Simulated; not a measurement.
# LaAg with scf.occupations.method, scf.occupations.width, hamiltonian.xc changed

All numbers are calculated (PBEsol, no spin polarisation, no spin-orbit coupling; PAW set soft_2, 420 eV, k-mesh 8×8×8), not measured. These are the settings of the reference run.

Cell:

```yaml
crystal:
  lattice:
    - [3.75039, 0.00000, 0.00000]
    - [0.00000, 3.75039, 0.00000]
    - [0.00000, 0.00000, 3.75039]
  atoms:
    - { symbol: La, position: [0.00000, 0.00000, 0.00000] }
    - { symbol: Ag, position: [0.50000, 0.50000, 0.50000] }
```

The reference run of this cell is solved again as a single point with these keys changed:

| key | reference run | changed run |
| --- | --- | --- |
| scf.occupations.method | gaussian | methfessel_paxton |
| scf.occupations.width | 0.05 | 0.025 |
| hamiltonian.xc | pbesol | revpbe |

**Question.** How far do the results move?

**Answer.** 

```
            quantity  reference run  changed run
      pressure (GPa)            0.0          5.1
largest force (eV/Å)           0.00         0.00
gap on the mesh (eV)           0.00         0.00
```

The Hamiltonian isn't the same, so energies aren't compared. It took 6 iterations from the trained starting density.

Caveats: a single point, atoms not relaxed again.

Of two timed runs behind this (inputs of 2 atoms), the shorter took 0.36 s of wall time and the longer 1.3 s, on 8 threads of Intel Xeon 6975P-C (Granite Rapids). Of these: PBEsol cell relaxation, 1.3 s. The hosts were shared, so the times are rough. The program was a development build.
